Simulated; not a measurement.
**CdCoCl₄: competing structures**

All numbers below come from DFT PBE, scalar-relativistic, plane waves, PAW. All cells share a 420 eV cutoff and Γ-centred k meshes spaced at most about 0.3 Å⁻¹ (about 0.25 or finer for metals, 2π included). Spin is collinear in cells that carry moments; the others ran without spin or lost their moments.

Formation energies are uncorrected and refer to the elements' standard structures at the same level (Cl₂ as a molecule).

Temperature and zero-point effects are left out. Larger cells and other orderings weren't all tried, so the list isn't exhaustive. For metals, differences of a few meV/atom aren't resolved. No dispersion correction is applied, so the spacing and binding between layers, chains or molecules are poorly described (Cmmm at 38.7 Å³/atom, P-6m2), and this can change margins and order among such cells. Kohn–Sham gaps at this level usually fall short of measured ones. In such compounds of Co a zero gap at this level may well be an artefact, since no Hubbard U is applied. In Cmmm at 22.1 Å³/atom an odd number of electrons in the primitive cell allows no gap without spin; a larger cell or a magnetic state could open one. Another magnetic order may lie lower.

Invented guesses were relaxed alike, and ends that match in structure, energy and magnetic state were merged. ΔE counts from the first row. Coordination counts Cl atoms around Cd and Co (those within 1.25 times the shortest such distance or 1.15 times the sum of covalent radii).

```
#         reached from  type and space group  atoms  Å³/atom  coordination  ΔE (meV/atom)  gap on mesh (eV)           moments
1   TaTiO4 type (Cmmm)         Cmmm (No. 65)     12     23.3    Cd 6, Co 6              0              0.65   opposed, 2.5 μB
2          random cell         Cmmm (No. 65)      6     38.7    Cd 4, Co 4             91              0.43  parallel, 2.5 μB
3          random cell       P-43m (No. 215)      6     27.9    Cd 4, Co 4            115              0.52  parallel, 2.4 μB
4  TaWSe4 type (P-6m2)       P-6m2 (No. 187)      6     26.0    Cd 6, Co 6            124              0.00  parallel, 2.5 μB
5   TaTiO4 type (Cmmm)         Cmmm (No. 65)      6     22.1    Cd 6, Co 6            127              0.00              none
```

The lowest: Space group Cmmm (No. 65), orthorhombic, a = 8.531 Å, b = 8.588 Å, c = 3.808 Å. Cd has 6 Cl at 2.62–2.74 Å; Co has 6 Cl at 2.46–2.47 Å; Cl on a site of symmetry 2mm is surrounded by 1 Co at 2.47 Å and 2 Cd at 2.62 Å; Cl on a site of symmetry m2m is surrounded by 2 Co at 2.46 Å and 1 Cd at 2.74 Å. The opposed moments need a cell of 12 atoms. Its energy over the elements is −0.814 eV/atom. Whether it is stable depends on the other phases of the system, which aren't compared here. An observed structure of this formula, if there is one, may be missing.

Space group Cmmm (No. 65). a = 8.531 Å, b = 8.588 Å, c = 3.808 Å, α = 90.00°, β = 90.00°, γ = 90.00°
```csv
atom,site,symmetry,x,y,z
Cd,2d,mmm,0.0000,0.0000,0.5000
Co,2b,mmm,0.5000,0.0000,0.0000
Cl,4g,2mm,0.2101,0.0000,0.0000
Cl,4j,m2m,0.5000,0.8190,0.5000
```

The second: Space group Cmmm (No. 65), orthorhombic, a = 7.683 Å, b = 8.456 Å, c = 7.141 Å. Cd is surrounded by 4 Cl at 2.54 Å; Co is surrounded by 4 Cl at 2.32 Å; Cl has 1 Co at 2.32 Å and 1 Cd at 2.54 Å. Counting Cl atoms around Cd and Co, the first has Cd 6, Co 6 and the second has Cd 4, Co 4. Cells relaxed within their symmetry can be saddle points. Some candidate types were left out of the draw beforehand, so a known form may be missing.
